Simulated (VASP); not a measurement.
# C: energy to pull the layers apart

C, P6_3/mmc (no. 194), 4 atoms in the cell. PBE with D3(BJ); PAW potentials C (PBE set).

## Input

INCAR:
```
SYSTEM = C
ALGO = Normal ; EDIFF = 1E-7
ENCUT = 1200 ; GGA = PE
GGA_COMPAT = .FALSE. ; ISIF = 2
ISMEAR = 0 ; IVDW = 12
KPAR = 4 ; LASPH = .TRUE.
LCHARG = .FALSE. ; LREAL = .FALSE.
LWAVE = .FALSE. ; NELM = 150
PREC = Accurate ; SIGMA = 0.02
VDW_CNRADIUS = 30.0 ; VDW_RADIUS = 70.0
```

KPOINTS.step1:
```
Automatic mesh
0
Gamma
  14 14 5
  0 0 0
```

KPOINTS.step2:
```
Automatic mesh
0
Gamma
  14 14 1
  0 0 0
```

POSCAR.step1:
```
C
1.0
    2.4610000000      0.0000000000      0.0000000000
   -1.2305000000      2.1312885187      0.0000000000
    0.0000000000      0.0000000000      6.7080000000
C
4
Direct
    0.0000000000      0.0000000000      0.2500000000
    0.0000000000      0.0000000000      0.7500000000
    0.3333333330      0.6666666670      0.2500000000
    0.6666666670      0.3333333330      0.7500000000
```

POSCAR.step2:
```
C
1.0
    2.4610000000      0.0000000000      0.0000000000
   -1.2305000000      2.1312885187      0.0000000000
    0.0000000000      0.0000000000     38.7080000000
C
4
Direct
    0.0000000000      0.0000000000      0.0433243770
    0.0000000000      0.0000000000      0.5433243770
    0.3333333330      0.6666666670      0.0433243770
    0.6666666670      0.3333333330      0.5433243770
```

Commands (each step's output is kept before the next begins):
```
cat potpaw_PBE.64/C/POTCAR > POTCAR
cp KPOINTS.step1 KPOINTS
cp POSCAR.step1 POSCAR
mpirun -np 4 vasp_std > vasp.out
rm WAVECAR CHG
cp KPOINTS.step2 KPOINTS
cp POSCAR.step2 POSCAR
mpirun -np 4 vasp_std > vasp.out
```

## Result

- Separation energy at the given spacing (meV/Å²): 20.3
- Stress along the normal (GPa): 0.12

VASP 6.6.1 took 121 s on 4 cores (Intel Xeon 6975P-C (Granite Rapids)), a shared host.
